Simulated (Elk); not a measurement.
Structural energies of virtual metals along a row

Elk 11.2.3 (with local patches), all-electron APW+lo under PBE, scalar-relativistic bands without spin–orbit coupling, R·Kmax = 7.5, k spacing 0.17 Å⁻¹, smearing 0.05 to 0.08 eV. Each row is a metal of one kind of atom with the nuclear charge Z (fractional values are virtual atoms), in bcc, fcc and hcp (c/a = 1.62) at the volume given, which was set and not relaxed, so trends mix Z with V. N(EF) comes from the interpolated density of states. Spin is left out. Energies are extrapolated to zero smearing and carry up to 10 meV/atom of mesh noise.

| Z | V (Å³/atom) | fcc − bcc (meV/atom) | hcp − bcc (meV/atom) | N(EF) bcc (states/eV) | sphere radius (bohr) |
| --- | --- | --- | --- | --- | --- |
| 37.26 | 72.00 | 1 | 1 | 1.05 | 2.60 |
| 40.42 | 19.91 | ? | ? | 1.81 | 2.60 |
| 40.81 | 19.13 | 240 | 266 | 1.87 | 2.60 |
| 44.00 | 14.46 | -484 | -589 | 1.97 | 2.39 |
| 45.46 | 12.90 | ? | -153 | 1.47 | 2.30 |

Give the missing entry: row "40.42", column "fcc − bcc (meV/atom)".

99.

What belongs in the row "40.42", column "hcp − bcc (meV/atom)"?

117.

Fill in "fcc − bcc (meV/atom)" for the row "45.46".

-221.

Timing: 15 timed runs behind this took 8.3 to 50 s of wall time each (median 20 s), on one thread of various AMD EPYC, Arm Neoverse and Intel Xeon processors. Launch command: `OMP_NUM_THREADS=1 elk`. The hosts were shared, so the times are rough.
